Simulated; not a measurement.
LiY3: which arrangement of Li and Y?

The calculation used an electronic-structure code, DFT PBE, scalar-relativistic, plane waves, PAW. All cells share a 420 eV cutoff and Γ-centred k meshes spaced at most about 0.3 Å⁻¹ (about 0.25 or finer for metals, 2π included). No spin polarisation.

These are static total energies at zero pressure. Each row is a relaxed arrangement of Li and Y on shared sites of the fcc type. The column n gives the unlike atoms among the 12 nearest shared sites, averaged over those sites; energies count from the lowest row.

```csv
row,space group,source,atoms,n (of 12),V (Å³/atom),gap on mesh (eV),ΔE (meV/atom)
1,P4/mmm (No. 123),invented,4,4.00,29.15,0,0
2,I4/mmm (No. 139),Materials Project,4,6.00,29.81,0,?
3,Pm-3m (No. 221),Materials Project,4,6.00,29.77,0,136
```

The cell of row 2:

```xyz
4
Lattice="-2.3741 2.3741 5.2896 2.3741 -2.3741 5.2896 2.3741 2.3741 -5.2896" Properties=species:S:1:pos:R:3 pbc="T T T"
Li    0.0000    0.0000    0.0000
Y     0.0000    2.3741    2.6448
Y     2.3741    0.0000    2.6448
Y     0.0000    0.0000    5.2896
```

**Question.** Estimate the missing energy, and say where the row ranks.

**Answer.** 134 meV/atom, above row 1 and level, within the noise, with row 3. The energy rises with n on the whole, though n alone doesn't fix it. Row 2: Li is surrounded by 12 Y at 3.36–3.55 Å; Y on a site of symmetry -4m2 is surrounded by 8 Y at 3.36–3.55 Å and 4 Li at 3.55 Å; around Y on a site of symmetry 4/mmm lie 4 Li at 3.36 Å and 8 Y at 3.55 Å.

The k mesh leaves some 4 meV/atom of noise in the energy of each metallic cell. The one arrangement computed on the hcp type lies 120 meV/atom higher than the lowest row. The one arrangement computed on the bcc type lies 130 meV/atom higher than the lowest row. Only small cells were tried. Some candidate types were left out of the draw beforehand, so a known form may be missing.
